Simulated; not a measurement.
## Structures of CsSe$_{3}$: which is lowest?

Plane-wave DFT with scalar-relativistic PAW potentials, cutoff 420 eV, Γ-centred meshes chosen by cell and gap, Gaussian smearing with energies taken to zero width. Every cell was relaxed (cell and atoms) in a run of its own, within the symmetry of its start. Functional: PBE.

Relaxed structures (starts from databases or built by putting these elements on another compound's sites):
A. R-3c, 8 atoms in the computed cell, a = 8.617 Å, c = 13.543 Å; sites (symmetry × multiplicity) Cs -3. × 6, Se .2 × 18; start: built
B. Pm-3n, 8 atoms in the computed cell, a = 6.162 Å; sites (symmetry × multiplicity) Cs m-3. × 2, Se -4m.2 × 6; start: built

**Question.** Rank them by energy. Could pressure change the order?

**Answer.**
```csv
structure,group,E − E(lowest) (meV/atom),V (Å³/atom),gap on mesh (eV)
A,R-3c,0.0,36.29,0.00
B,Pm-3n,502,29.24,0.00
```

A is lowest, 502 meV/atom under B. B is denser by 7.04 Å³/atom, so pressure favours it: ΔE/ΔV, with ΔE in eV and 1 eV/Å³ = 160.2 GPa, gives about 11 GPa for equal enthalpy if both cells were rigid, a rough figure since the two compress differently. Other structures may lie lower than all of these, and vibrations aren't counted.

Spin-orbit coupling is left out, which matters for the bands of heavy elements. Spin polarisation was left out, and a magnetic state may lie lower.

Of two timed runs behind this (PBE cell relaxation; inputs of 8 atoms), the shorter needed 46 s of wall time and the longer 2.5 min, on one thread of Intel Xeon Platinum 8375C (Ice Lake). Launch command: `dft run input.yaml --threads 1 --pin off --max-ram 2560MiB --backend cpu --events-out ev --progress --plain --runs-dir out`. The hosts were shared, and the program was a development build.
